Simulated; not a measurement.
# Cu-Os-Cu stack of (100) layers: lattice stability ahead of a resistivity run

The plan: relax Cu-Os-Cu stack of (100) layers, check its phonons, and, if the lattice is stable, compute its Eliashberg function and ρ(T).

Program: an electronic-structure code. Level of theory: DFT PBE, scalar-relativistic, plane waves, PAW; PAW set soft_1. Results are calculated unless marked as measured.

## Step 1: The structure

The cell holds 3 atoms: 2 Cu and 1 Os. Its edges and angles: a = 2.709 Å, b = 2.709 Å, c = 14.832 Å, α = 90.0°, β = 90.0°, γ = 90.0°. Vacuum lies along c.

As a file:

```cif
data_structure
_symmetry_space_group_name_H-M 'P 1'
_symmetry_Int_Tables_number 1
_cell_length_a 2.7095
_cell_length_b 2.7095
_cell_length_c 14.8318
_cell_angle_alpha 90.000
_cell_angle_beta 90.000
_cell_angle_gamma 90.000
_cell_volume 108.88
loop_
_atom_site_label
_atom_site_type_symbol
_atom_site_fract_x
_atom_site_fract_y
_atom_site_fract_z
_atom_site_occupancy
Cu1 Cu 0.00000 0.00000 0.37083 1
Os2 Os 0.50000 0.50000 0.50000 1
Cu3 Cu 0.00000 0.00000 0.62917 1
```

## Step 2: Rough relaxation

The start is far from rest, so a relaxation with loose thresholds does the first part.

Input file input.yaml:

```yaml
crystal:
  lattice:
    - [2.70946, 0.0, 0.0]
    - [0.0, 2.70946, 0.0]
    - [0.0, 0.0, 14.83176]
  atoms:
    - { symbol: Cu, position: [0.0, 0.0, 0.37082588] }
    - { symbol: Os, position: [0.5, 0.5, 0.5] }
    - { symbol: Cu, position: [0.0, 0.0, 0.62917412] }
  periodic: [true, true, false]
kpoints:
  mp_grid: { grid: [8, 8, 1] }
hamiltonian:
  xc: pbe
  pseudopotentials: { kind: paw, paw: { folder: soft_1 } }
scf:
  occupations: { method: gaussian, width: 0.1 }
output:
  forces: true
  stress: true
  eigenvalues: true
relax:
  adjacent_minimum: "off"
  f_tol: 0.05
  max_steps: 80
  cell: { stress_2d_tol: 0.02 }
```

Run with:

```console
$ dft run input.yaml --threads 4 --pin off --max-ram 12288MiB --backend cpu --events-out ev --progress --plain --runs-dir out
```

Numbers of over 12 decimals in the logs are rounded to 6 here.

Output:

```text
Warning: crystal.periodic: the lattice vector that does not repeat stood 0.000° off the slab's normal, 14.832 Å along it as the deck builds it. The run solves the slab on a vector along the normal, 31.464 Å long, with every atom where it was (on the deck's vector they left 11.00 Å outside them, and the widest stretch free of ions among them is 1.92 Å). A fractional position that the run reports is one of the run's ce [...]
The last accepted step is kept in <dir> (removed where the run ends without a failure and the disk answers)
crystal.periodic: the lattice vector that does not repeat stood 0.000° off the slab's normal, 14.832 Å along it as the deck builds it. The run solves the slab on a vector along the normal, 31.464 Å long, with every atom where it was (on the deck's vector they left 11.00 Å outside them, and the widest stretch free of ions among them is 1.92 Å). A fractional position that the run reports is one of the run's cell, which [...]
Engine: dft, aarch64-unknown-linux-gnu
Pseudopotentials: kind: paw
Pseudopotential: Cu, paw, valence charge 19, recommended cutoff 420 eV (normal), soft_1/Cu.paw
Pseudopotential: Os, paw, valence charge 16, recommended cutoff 420 eV (normal), soft_1/Os.paw
Functional definition: PBE
  parameter kappa = 0.804
  parameter beta = 0.066725
  exchange = pbe_x(kappa = kappa, mu = beta*pi^2/3)
  correlation = pbe_c(beta = beta)
Crystal: 3 atoms, lattice volume = 230.979 Å³
Basis set: ecut = 420 eV, 4597 PW (Γ), exchange–correlation on 40×40×432 points (8 copies of the dense FFT grid, shifted against one another)
Bands: 33, of which v1, the nominal top of the filled ones, is band 27 counted from 1 (26 counted from 0)
Symmetry: 16 space group operations
Space group: P4/mmm (ITA 123), of the structure as read, at distance tolerance 6.1e-5 Å
k-points: 15 of 64
Non-local potential: Cu, projectors of the file, l = 0: 3, l = 1: 2, l = 2: 3, l = 3: 1
Non-local potential: Os, projectors of the file, l = 0: 3, l = 1: 2, l = 2: 2, l = 3: 1
PAW form: soft (Blöchl's): semilocal exchange-correlation on the pseudo side does not see the compensation charge
PAW one-centre angular grid: Cu, 590 points (default); XC on 64 Gauss nodes
PAW one-centre angular grid: Os, 590 points (default); XC on 64 Gauss nodes
Initial density: superposition of atomic densities (neutral atoms: chi_scale 0, normalization atom)
Initial wavefunctions: pseudopotential atomic-orbital guess
Functional: x = pbe(κ = 0.804, μ = 0.219515), c = pbe(β = 0.066725)
SCF iter   1: F=—  HF=-24638.036860 eV  |F-HF|=—  |Δ(HF+E_count)|=         —  Δρ=1.64e-1  dr2=7.17e1  ethr=3.10e-3  ⟨swp⟩=13.3  Hψ=3473  notcnv=0
preconditioner: auto → LDOS  [metal: Δε(μ)=0.026 eV  Ē_g=5.827 eV  σ=0.100 eV  W_gap=0.14  n_scr=20 (ndim 8)  ℏωp=13.4 eV  f_vac=0.763  D(μ)=11.44/eV (n_scr^D=104)  β→1.0]
SCF iter   2: F=—  HF=-24636.189141 eV  |F-HF|=—  |Δ(HF+E_count)|=    1.85e0  Δρ=6.61e-2  dr2=2.52e1  ethr=3.10e-3  ⟨swp⟩=4.0  Hψ=1425  notcnv=0  defer=9
SCF iter   3: F=—  HF=-24635.152588 eV  |F-HF|=—  |Δ(HF+E_count)|=    1.04e0  Δρ=1.06e-1  dr2=3.02e1  ethr=3.10e-3  ⟨swp⟩=3.1  Hψ=1389  notcnv=0  defer=13
SCF iter   4: F=—  HF=-24633.395935 eV  |F-HF|=—  |Δ(HF+E_count)|=    1.76e0  Δρ=2.07e-2  dr2=1.57e0  ethr=3.10e-3  ⟨swp⟩=2.7  Hψ=970  notcnv=0  defer=11
SCF iter   5: F=—  HF=-24633.666271 eV  |F-HF|=—  |Δ(HF+E_count)|=   2.70e-1  Δρ=1.22e-2  dr2=5.63e-1  ethr=2.90e-3  ⟨swp⟩=3.1  Hψ=895  notcnv=0  defer=14
SCF iter   6: F=—  HF=-24633.672340 eV  |F-HF|=—  |Δ(HF+E_count)|=   6.07e-3  Δρ=5.20e-3  dr2=2.85e-2  ethr=1.04e-3  ⟨swp⟩=2.9  Hψ=762  notcnv=0  defer=14
SCF iter   7: F=—  HF=-24633.752843 eV  |F-HF|=—  |Δ(HF+E_count)|=   8.05e-2  Δρ=1.08e-3  dr2=1.19e-3  ethr=5.28e-5  ⟨swp⟩=3.6  Hψ=1185  notcnv=0  defer=14
SCF iter   8: F=—  HF=-24633.753871 eV  |F-HF|=—  |Δ(HF+E_count)|=   1.03e-3  Δρ=6.03e-4  dr2=1.43e-3  ethr=2.21e-6  ⟨swp⟩=3.1  Hψ=1150  notcnv=0  defer=14
SCF iter   9: F=—  HF=-24633.753672 eV  |F-HF|=—  |Δ(HF+E_count)|=   1.99e-4  Δρ=2.58e-4  dr2=1.29e-4  ethr=2.21e-6  ⟨swp⟩=3.1  Hψ=995  notcnv=0  defer=14
SCF iter  10: F=—  HF=-24633.753659 eV  |F-HF|=—  |Δ(HF+E_count)|=   1.31e-5  Δρ=1.26e-4  dr2=3.01e-5  ethr=2.38e-7  ⟨swp⟩=2.5  Hψ=704  notcnv=0  defer=14
SCF iter  11: F=—  HF=-24633.753697 eV  |F-HF|=—  |Δ(HF+E_count)|=   3.81e-5  Δρ=1.47e-5  dr2=1.40e-6  ethr=5.58e-8  ⟨swp⟩=3.2  Hψ=910  notcnv=0  defer=14
iter 12 did not close the SCF: its close was put off until two iterations running show no level that it waits for move by more than its bar (scf_convergence_deferred on its scf_iter line)
SCF iter  12: F=-24633.753697 eV  HF=-24633.753697 eV  |F-HF|=1.54e-7  |Δ(HF+E_count)|=   1.20e-7  Δρ=4.57e-6  dr2=2.44e-8  ethr=1.85e-10  ⟨swp⟩=16.9  Hψ=3703  notcnv=0
iter 13 did not close the SCF: its close was put off until two iterations running show no level that it waits for move by more than its bar (scf_convergence_deferred on its scf_iter line)
SCF iter  13: F=-24633.753697 eV  HF=-24633.753697 eV  |F-HF|=6.83e-9  |Δ(HF+E_count)|=   1.88e-7  Δρ=5.02e-7  dr2=3.94e-10  ethr=4.51e-11  ⟨swp⟩=5.8  Hψ=2152  notcnv=0
SCF iter  14: F=-24633.753697 eV  HF=-24633.753697 eV  |F-HF|=1.77e-9  |Δ(HF+E_count)|=   5.56e-9  Δρ=1.26e-7  dr2=3.21e-11  ethr=1.00e-12  ⟨swp⟩=3.9  Hψ=1730  notcnv=0
SCF 1 converged in 14 iterations: F = -24633.753697 eV  dr2 = 3.21e-11
  greatest PAW one-centre occupation: 1.000 electrons in one spin orbital (limit 2), on the Os atom at site 1 (counted from 0), in its partial waves of l = 0
relax step   1: F+E_penalty+E_count = -24633.75369708 eV  Δ(F+E_penalty+E_count) = +0.000e0 eV  max|allowed force component| = 8.274e-1 eV/Å  Δτ_max = 0.0000 Å  P = -11.249 N/m  Ω = 230.979 Å³  fix = [c, alpha, beta]  reactions: c +0.000 N/m  (14 SCF iters, dr2 threshold 1.00e-7 eV, accepted)
Crystal: 3 atoms, lattice volume = 211.321 Å³
Basis set: ecut = 420 eV, 4181 PW (Γ), exchange–correlation on 40×40×432 points (8 copies of the dense FFT grid, shifted against one another)
Initial density: handed on by an earlier stage of this run
Initial wavefunctions: those handed on with the density
SCF iter   1: F=—  HF=-24634.180464 eV  |F-HF|=—  |Δ(HF+E_count)|=         —  Δρ=3.23e-2  dr2=1.77e0  ethr=3.10e-3  ⟨swp⟩=11.1  Hψ=2798  notcnv=0
preconditioner: auto → LDOS  [insulator: Δε(μ)=0.212 eV  Ē_g=6.856 eV  σ=0.100 eV  W_gap=0.75  n_scr=20 (ndim 8)  ℏωp=14.0 eV  f_vac=0.770  D(μ)=1.41/eV (n_scr^D=10)  ε∞_Penn≈5.2  β→1.0]
SCF iter   2: F=—  HF=-24634.554614 eV  |F-HF|=—  |Δ(HF+E_count)|=   3.74e-1  Δρ=4.79e-2  dr2=2.85e0  ethr=3.10e-3  ⟨swp⟩=3.5  Hψ=1336  notcnv=0  defer=20
[...]
SCF iter   8: F=—  HF=-24634.028197 eV  |F-HF|=—  |Δ(HF+E_count)|=   6.27e-7  Δρ=1.68e-5  dr2=4.00e-7  ethr=3.32e-9  ⟨swp⟩=1.3  Hψ=480  notcnv=0
SCF iter   9: F=-24634.028197 eV  HF=-24634.028197 eV  |F-HF|=2.23e-9  |Δ(HF+E_count)|=   1.87e-8  Δρ=3.05e-6  dr2=2.06e-8  ethr=5.56e-10  ⟨swp⟩=9.6  Hψ=2132  notcnv=0
SCF 3 converged in 9 iterations: F = -24634.028197 eV  dr2 = 2.06e-8
relax step   3: F+E_penalty+E_count = -24634.02819698 eV  Δ(F+E_penalty+E_count) = -4.507e-2 eV  max|allowed force component| = 1.287e-2 eV/Å  Δτ_max = 0.0676 Å  P = -1.489 N/m  Ω = 213.625 Å³  energy of the carried Pulay correction = +2.273e-3 eV  fix = [c, alpha, beta]  reactions: c +0.000 N/m  (9 SCF iters, dr2 threshold 3.00e-7 eV, accepted)
[...]
relax step   4: F+E_penalty+E_count = -24634.03425581 eV  Δ(F+E_penalty+E_count) = -6.059e-3 eV  max|allowed force component| = 2.303e-2 eV/Å  Δτ_max = 0.0158 Å  P = -0.561 N/m  Ω = 211.088 Å³  energy of the carried Pulay correction = +2.620e-3 eV  fix = [c, alpha, beta]  reactions: c +0.000 N/m  (7 SCF iters, dr2 threshold 3.00e-7 eV, accepted)
[...]
relax step   5: F+E_penalty+E_count = -24634.03622894 eV  Δ(F+E_penalty+E_count) = -1.973e-3 eV  max|allowed force component| = 1.260e-2 eV/Å  Δτ_max = 0.0160 Å  P = -0.085 N/m  Ω = 209.236 Å³  energy of the carried Pulay correction = +2.876e-3 eV  fix = [c, alpha, beta]  reactions: c +0.000 N/m  (7 SCF iters, dr2 threshold 3.00e-7 eV, accepted)
[...]
relax step   6: F+E_penalty+E_count = -24634.03646895 eV  Δ(F+E_penalty+E_count) = -2.400e-4 eV  max|allowed force component| = 4.316e-3 eV/Å  Δτ_max = 0.0066 Å  P = +0.008 N/m  Ω = 208.627 Å³  energy of the carried Pulay correction = +2.960e-3 eV  fix = [c, alpha, beta]  reactions: c +0.000 N/m  (9 SCF iters, dr2 threshold 9.41e-9 eV, accepted)
Basis set: ecut = 420 eV, 4109 PW (Γ), exchange–correlation on 36×36×432 points (8 copies of the dense FFT grid, shifted against one another)
Initial wavefunctions: pseudopotential atomic-orbital guess (no wavefunctions were taken with the density)
iter 1 solved again at ethr=5.88e-6 eV; its pass at ethr=3.10e-3 eV (dr2=3.18e-3 eV) is discarded
SCF iter   1: F=—  HF=-24634.033016 eV  |F-HF|=—  |Δ(HF+E_count)|=         —  Δρ=1.26e-4  dr2=9.06e-6  ethr=5.88e-6  ⟨swp⟩=4.7  Hψ=5223  notcnv=0
eigensolver tolerance schedule: the retry pair's looser diagonalisation over-reported the residual by 349.70 of it (diagonalisation noise at 1.99 of the residual, at the tolerance the schedule requests for it); recorded, not acted on — ethr = c·dr2/N_el stays at c = 1.0e-1
preconditioner: auto → LDOS  [metal: Δε(μ)=0.075 eV  Ē_g=6.997 eV  σ=0.100 eV  W_gap=0.37  n_scr=20 (ndim 8)  ℏωp=14.1 eV  f_vac=0.764  D(μ)=2.55/eV (n_scr^D=14)  β→1.0]
SCF iter   2: F=—  HF=-24634.033142 eV  |F-HF|=—  |Δ(HF+E_count)|=   1.27e-4  Δρ=7.70e-4  dr2=9.19e-4  ethr=1.68e-8  ⟨swp⟩=5.1  Hψ=1711  notcnv=0
SCF iter   3: F=—  HF=-24634.033111 eV  |F-HF|=—  |Δ(HF+E_count)|=   3.14e-5  Δρ=7.88e-4  dr2=7.56e-4  ethr=1.68e-8  ⟨swp⟩=4.7  Hψ=1485  notcnv=0
SCF iter   4: F=—  HF=-24634.033011 eV  |F-HF|=—  |Δ(HF+E_count)|=   1.00e-4  Δρ=1.43e-4  dr2=2.39e-5  ethr=1.68e-8  ⟨swp⟩=4.0  Hψ=1293  notcnv=0
SCF iter   5: F=—  HF=-24634.033023 eV  |F-HF|=—  |Δ(HF+E_count)|=   1.19e-5  Δρ=3.76e-5  dr2=2.39e-6  ethr=1.68e-8  ⟨swp⟩=3.1  Hψ=925  notcnv=0
SCF iter   6: F=—  HF=-24634.033146 eV  |F-HF|=—  |Δ(HF+E_count)|=   1.24e-4  Δρ=3.48e-6  dr2=1.96e-8  ethr=4.43e-9  ⟨swp⟩=3.2  Hψ=1058  notcnv=0
SCF iter   7: F=—  HF=-24634.033146 eV  |F-HF|=—  |Δ(HF+E_count)|=   1.55e-7  Δρ=7.65e-7  dr2=1.76e-9  ethr=3.64e-11  ⟨swp⟩=3.9  Hψ=1201  notcnv=0
SCF iter   8: F=—  HF=-24634.033146 eV  |F-HF|=—  |Δ(HF+E_count)|=   1.02e-8  Δρ=2.95e-7  dr2=1.97e-10  ethr=3.26e-12  ⟨swp⟩=3.3  Hψ=1021  notcnv=0
SCF iter   9: F=—  HF=-24634.033146 eV  |F-HF|=—  |Δ(HF+E_count)|=   2.72e-9  Δρ=1.57e-7  dr2=3.05e-11  ethr=1.00e-12  ⟨swp⟩=3.2  Hψ=915  notcnv=0
SCF iter  10: F=—  HF=-24634.033146 eV  |F-HF|=—  |Δ(HF+E_count)|=  4.37e-11  Δρ=3.55e-8  dr2=2.63e-12  ethr=1.00e-12  ⟨swp⟩=1.4  Hψ=568  notcnv=0
SCF iter  11: F=-24634.033146 eV  HF=-24634.033146 eV  |F-HF|=3.06e-10  |Δ(HF+E_count)|=  1.75e-10  Δρ=2.07e-8  dr2=9.87e-13  ethr=1.00e-12  ⟨swp⟩=13.7  Hψ=3386  notcnv=0
SCF 7 converged in 11 iterations: F = -24634.033146 eV  dr2 = 9.87e-13
relax step   7: F+E_penalty+E_count = -24634.03314624 eV  Δ(F+E_penalty+E_count) = +3.323e-3 eV  max|allowed force component| = 4.706e-3 eV/Å  Δτ_max = 0.0000 Å  P = +0.017 N/m  Ω = 208.627 Å³  fix = [c, alpha, beta]  reactions: c +0.000 N/m  stress off target by 1.71e-2 N/m on what of the cell is left free  SCF on the basis re-selected at this cell (its energy is not comparable with the rows above)  (11 SCF iters)
basis re-selected at this cell: Δ(F+E_penalty+E_count) = +3.323e-3 eV, ΔP = +0.009 N/m vs the last step (what re-selecting the basis moved, of the pressure what is left beyond the Pulay correction that the steps carried, after the strain that the cell walked since its last selection, with what the two solves' SCF thresholds leave and, on support functions, any second-order correction that the steps lacked; it is no measure of the basis error at this ecutwfc). The dense FFT grid was sized anew with the basis: this SCF ran on 18×18×216 points, the steps before it on 20×20×216, so part of this shift can come from that change (see relax.cell in the input reference). [rest of the remark cut]
SCF converged after 11 iterations
Free energy (F): -24634.033146 eV
Harris-Foulkes:  -24634.033146 eV  (|F-HF|=3.06e-10)
Internal energy: -24634.020412 eV  (E = F + TS)
E sigma→0 (E₀):  -24634.026779 eV
Entropy (-TS):   -0.012734 eV (-4.245 meV/atom)
Fermi energy:    -4.685198 eV
--- Per-component energies (eV) ---
  E_band       = -2075.206613
  E_kinetic    = 1012.387482
  E_local      = -248269.405840  (includes V_loc(G=0)·N_el)
  E_nonlocal   = 1981.535348
  E_hartree    = 122678.848001
  E_xc         = -368.830980
  E_vxc        = -420.257331  (∫ρ·V_xc dr)
  E_paw        = -12679.891547  (= ΣΔE_a)
  E_vpaw       = -1737.164797  (= ΣTr[D̂ρ^β])
  E_aug_tail   = 0.002345  (compensation charges beyond the density's cutoff)
  E_ewald      = 111011.334779
  E_smearing   = -0.012734  (= −TS)
  E_closure    = -0.000000  (closes the sum)
  Σ components = -24634.033146   (vs F -24634.033146, Δ=0.00e0)
--- Forces (eV/Å), atoms counted from 1 ---
  atom   1  Cu     0.00000000     0.00000000    -0.00470574
  atom   2  Os     0.00000000     0.00000000     0.00000000
  atom   3  Cu     0.00000000     0.00000000     0.00470574
  max |Σ_I F_I| component: 1.26e-29 eV/Å
--- 2D stress c σ (N/m, compression-positive) ---
        0.017054       0.000000       0.000000
        0.000000       0.017054       0.000000
        0.000000       0.000000       0.000000
  P = ½ c Tr σ = 0.0171 N/m
--- Band table (eV; the first three rows and the last of 15) ---
  k-point 0: bands = [... 23 lower, -6.7747, -6.4623, -6.4392, -5.1226, -4.0048, -4.0048, -3.7182, -2.4665, ... 2 higher]
  k-point 1: bands = [... 23 lower, -6.7041, -6.5455, -6.5394, -5.1396, -4.6180, -3.9338, -3.0044, -2.3393, ... 2 higher]
  k-point 2: bands = [... 23 lower, -6.7370, -6.7173, -6.2656, -5.5937, -4.0568, -3.7787, -3.4992, -0.8612, ... 2 higher]
  k-point 14: bands = [... 23 lower, -6.0085, -6.0082, -4.1424, -1.1526, -1.1526, -0.1411, 2.5644, 2.5644, ... 2 higher]
--- Relaxed structure (6 steps of the walk, 6 accepted, 1 SCFs on fresh bases) ---
  F+E_penalty+E_count = -24634.03314624 eV   max|allowed force component| = 4.706e-3 eV/Å   (the final SCF, on the basis selected at the relaxed cell)
  cell:  # Å, volume = 208.6274 Å³
    - [2.575029, 0, 0.0]
    - [0, 2.575029, 0.0]
    - [0.0, 0.0, 31.463518]
  atoms:
    - { symbol: Cu, position: [0, 0, 0.174936] }
    - { symbol: Os, position: [0.5, 0.5, 0.235698] }
    - { symbol: Cu, position: [0, 0, 0.296460] }
```

Run time: 15 s. Hardware: 4 threads of Arm Neoverse V2, shared host; peak memory 0.58 GiB; 55 s of CPU time.

Relaxation path:

```tsv
step	energy less that of the first step (eV)	largest force component (eV/Å)	volume (Å³)
1	0.0000	0.8274	230.98
2	-0.2294	0.6229	211.32
3	-0.2745	0.0129	213.63
4	-0.2806	0.0230	211.09
5	-0.2825	0.0126	209.24
6	-0.2828	0.0043	208.63
7*	-0.2794	0.0047	208.63
```

Relaxation steps marked * repeat the geometry before them on a plane-wave basis chosen anew for their cell, so energy and pressure can jump there.

Forces are held to the 16 operations that the run works with; a distortion that breaks them can't arise in this run.

```tsv
cell as run	before	after	change
a (Å)	2.709	2.575	-5.0 %
b (Å)	2.709	2.575	-5.0 %
```

Final coordinates:

```xyz
3
Lattice="2.5750 0.0000 0.0000 0.0000 2.5750 0.0000 0.0000 0.0000 31.4635" Properties=species:S:1:pos:R:3
Cu    0.0000    0.0000    5.5041
Os    1.2875    1.2875    7.4159
Cu    0.0000    0.0000    9.3277
```

This step gave:

| Property | Result |
| --- | --- |
| metallic on mesh | yes |
| gap on the k-mesh | 0 eV |

The relaxation ends with a largest force component of 0.0047 eV/Å.

## Step 3: Relaxation

Lattice constant and positions set the bands and the force constants, so the cell is relaxed first.

input.yaml, the sections that differ from step 2:

```yaml
crystal:
  lattice:
    - [2.5750286617, 0.0, 0.0]
    - [0.0, 2.5750286617, 0.0]
    - [0.0, 0.0, 31.4635181842]
  atoms:
    - { symbol: Cu, position: [0.0, 0.0, 0.1749359277] }
    - { symbol: Os, position: [0.5, 0.5, 0.2356977359] }
    - { symbol: Cu, position: [0.0, 0.0, 0.2964595441] }
  periodic: [true, true, false]
kpoints:
  mp_grid: { grid: [12, 12, 1] }
relax:
  adjacent_minimum: "off"
  f_tol: 0.005
  max_steps: 80
  cell: { stress_2d_tol: 0.02 }
# hamiltonian, scf, output: as in step 2
```

Output:

```text
[the first part of the log is left out]
  E_vxc        = -420.132209  (∫ρ·V_xc dr)
  E_paw        = -12679.777708  (= ΣΔE_a)
  E_vpaw       = -1736.911773  (= ΣTr[D̂ρ^β])
  E_aug_tail   = 0.002393  (compensation charges beyond the density's cutoff)
  E_ewald      = 111521.254435
  E_smearing   = -0.016371  (= −TS)
  E_closure    = 0.000000  (closes the sum)
  Σ components = -24633.942022   (vs F -24633.942022, Δ=0.00e0)
--- Forces (eV/Å), atoms counted from 1 ---
  atom   1  Cu    -0.00000000     0.00000000     0.00028301
[...]
-0.001968      -0.000000       0.000000
       -0.000000      -0.001968      -0.000000
        0.000000      -0.000000      -0.000000
  P = ½ c Tr σ = -0.0020 N/m
--- Band table (eV; the first three rows and the last of 28) ---
[...]
--- Relaxed structure (4 steps of the walk, 4 accepted, 1 SCFs on fresh bases) ---
[...]
cell:  # Å, volume = 206.9569 Å³
    - [2.564698, 0, 0]
    - [0, 2.564698, 0]
    - [0, 0, 31.4635181842]
  atoms:
    - { symbol: Cu, position: [0, 0, 0.174175] }
    - { symbol: Os, position: [0.5, 0.5, 0.235698] }
    - { symbol: Cu, position: [0, 0, 0.297220] }
```

Wall time 17 s (4 threads); peak memory 0.62 GiB.

Step by step:

```tsv
step	energy less that of the first step (eV)	largest force component (eV/Å)	volume (Å³)
1	0.0000	0.0605	208.63
2	-0.0009	0.0184	208.31
3	-0.0018	0.0016	206.79
4	-0.0017	0.0003	206.96
5	-0.0015	0.0003	206.96
```

The log counts 1 steps on a newly chosen plane-wave basis, not all of them marked here; energy and pressure can jump at such steps.

```tsv
cell as run	before	after	change
a (Å)	2.575	2.565	-0.4 %
b (Å)	2.575	2.565	-0.4 %
```

The atoms that moved most (Å, along periodic axes as changes of fractional coordinates times the final cell, across vacuum about the mean position):

```tsv
atom	dx	dy	dz	length
Cu1	0.000	0.000	-0.024	0.024
Cu3	0.000	0.000	0.024	0.024
```

The relaxed structure:

```xyz
3
Lattice="2.5647 0.0000 0.0000 0.0000 2.5647 0.0000 0.0000 0.0000 31.4635" Properties=species:S:1:pos:R:3
Cu    0.0000    0.0000    5.4802
Os    1.2823    1.2823    7.4159
Cu    0.0000    0.0000    9.3516
```

The relaxation ends with a largest force component of 2.8e-4 eV/Å.

(Part 1 of 3 ends here.)

[Logs are printed without paths, hosts, clocks, repeated set-up lines and the standing remarks that a program may print on its own settings, such as how far it seeks lower states.]

[Hosts, paths, dates, database ids (printed as entryN), source tags and the programs' standing remarks are cut or masked in the printed files.]
